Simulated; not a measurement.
Computed with an electronic-structure code, DFT PBE, scalar-relativistic, plane waves, PAW. All cells share a 420 eV cutoff and Γ-centred k meshes spaced at most about 0.3 Å⁻¹ (about 0.25 or finer for metals, 2π included). No spin polarisation.

Temperature and zero-point effects are left out.

Compare these two cells of LaSi₃S₃, each relaxed at this level.

A.

Space group R-3m:H (No. 166). a = 5.271 Å, b = 5.271 Å, c = 17.273 Å, α = 90.00°, β = 90.00°, γ = 120.00°
```csv
atom,site,symmetry,x,y,z
La,3b,-3m,0.6667,0.3333,0.8333
Si,9e,.2/m,0.5000,0.0000,0.0000
S,6c,3m,0.0000,0.0000,0.7847
S,3a,-3m,0.0000,0.0000,0.0000
```

B.

Space group R3m:H (No. 160). a = 8.231 Å, b = 8.231 Å, c = 7.161 Å, α = 90.00°, β = 90.00°, γ = 120.00°
| atom | site | symmetry | x | y | z |
| --- | --- | --- | --- | --- | --- |
| La | 3a | 3m | 0.0000 | 0.0000 | 0.5973 |
| Si | 9b | .m | 0.8850 | 0.1150 | 0.2350 |
| S | 9b | .m | 0.6010 | 0.8005 | 0.5956 |

Question: Which is lower in energy, and by how much?

Answer: B is lower, by 103 meV/atom. A has space group R-3m (No. 166), 19.8 Å³/atom and no gap on its mesh; B has space group R3m (No. 160), 20.0 Å³/atom and no gap. The shortest distance is 2.54 Å (Si–S) in A and 2.21 Å (Si–S) in B. In A, La is surrounded by 6 S at 3.16 Å and 6 Si at 3.26 Å; Si is surrounded by 4 S at 2.54–2.64 Å, 4 Si at 2.64 Å and 2 La at 3.26 Å; S on a site of symmetry 3m is surrounded by 3 Si at 2.54 Å and 3 La at 3.16 Å; 1 more site not described. In B, La has 3 S at 2.84 Å, 3 S at 3.05 Å and 3 Si at 3.07 Å; around Si lie 1 S at 2.21 Å, 2 S at 2.73 Å, 2 Si at 2.84 Å and 1 La at 3.07 Å; S has 1 Si at 2.21 Å, 2 Si at 2.73 Å, 1 La at 2.84 Å and 1 La at 3.05 Å. Both come from invented guesses. The lowest form computed isn't among them: it has space group P1 (No. 1), 21.4 Å³/atom and lies 140 meV/atom below the best shown.

In R-3m, R3m an odd number of electrons in the primitive cell allows no gap without spin; a larger cell or a magnetic state could open one. A magnetic state wasn't ruled out in cells without spin, among them R-3m, R3m. Cells relaxed within their symmetry can be saddle points. Some types were kept out of the candidates beforehand, so the set may lack a known form.
